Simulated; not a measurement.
Input deck for the program, then the block of the output on the nuclei.

The cell is a COD entry, relaxed with PBE at fixed cell and then changed (z stretched by 2 %, ions relaxed).

```yaml
crystal:
  lattice:
    - [4.99, 0.0, 0.0]
    - [0.0, 5.05, 0.0]
    - [-0.88509, 0.0, 5.2266024]
  atoms:
    - { symbol: Ta, position: [0.2937587584, 0.0456425054, 0.2158613039] }
    - { symbol: Ta, position: [0.7062412416, 0.5456425054, 0.2841386961] }
    - { symbol: Ta, position: [0.7062412416, 0.9543574946, 0.7841386961] }
    - { symbol: Ta, position: [0.2937587584, 0.4543574946, 0.7158613039] }
    - { symbol: "N", position: [0.4428338356, 0.7558993651, 0.4797965817] }
    - { symbol: "N", position: [0.5571661644, 0.2558993651, 0.0202034183] }
    - { symbol: "N", position: [0.5571661644, 0.2441006349, 0.5202034183] }
    - { symbol: "N", position: [0.4428338356, 0.7441006349, 0.9797965817] }
    - { symbol: O, position: [0.0620946046, 0.3258170329, 0.3467165315] }
    - { symbol: O, position: [0.9379053954, 0.8258170329, 0.1532834685] }
    - { symbol: O, position: [0.9379053954, 0.6741829671, 0.6532834685] }
    - { symbol: O, position: [0.0620946046, 0.1741829671, 0.8467165315] }
kpoints:
  mp_grid: { grid: [6, 6, 6] }
scf:
  occupations: { method: fermi_dirac, width: 0.02 }
hamiltonian:
  xc: pbe
  pseudopotentials: { kind: paw }
output:
  forces: true
  stress: true
  populations: true
  efg:
    quadrupole_moments_barn: { Ta: 3.17, "N": 0.02044, O: -0.02558 }
    contact_densities: true
relax:
  f_tol: 0.02
  max_steps: 60
```

```sh
dft run input.yaml --threads 4 --pin off --max-ram 8192MiB --backend cpu --events-out ev --progress --plain --runs-dir out
```

The run relaxes the ions first, and the block belongs to the relaxed positions.

Of the output, the block on the nuclei alone is shown; the set-up, the SCF iterations, energies, forces and stress are cut. One atom of each set with nearly equal values is shown.

```
--- PAW observables at the nuclei: V_zz in 10²¹ V/m², potentials from the cell's mean, atoms counted from 1 ---
  atom   1  Ta V_zz =   -13.196453   η = 0.4957   by run symmetry: allowed   C_q = -1011.5115 MHz
            electrostatic potential = -14492.265794 V   contact ρ = 8154509.975925 e/Å³
  atom   5  N  V_zz =    +1.146561   η = 0.4055   by run symmetry: allowed   C_q = +0.5667 MHz
            electrostatic potential = -523.685377 V   contact ρ = 1414.694092 e/Å³
  atom   9  O  V_zz =    -3.040589   η = 0.8510   by run symmetry: allowed   C_q = +1.8807 MHz
            electrostatic potential = -631.236573 V   contact ρ = 2156.824918 e/Å³
```

The relaxation (5 steps) took 45 s of wall time (2.7 min of CPU time) and 0.94 GiB at its peak, on 4 threads of Intel Xeon Platinum 8259CL CPU @ 2.50GHz (Skylake/Cascade Lake) (x86_64; 16 cores open to the job, memory cap 8.0 GiB, no GPU), a shared host with a load of 0.7 a core.

Without spin–orbit coupling the gradients at and beside Ta can be off by some per cent, at some sites by more. With these PAW files V_zz is typically within 2 to 3 % of all-electron values, but misses above 10 % occur on Ta.
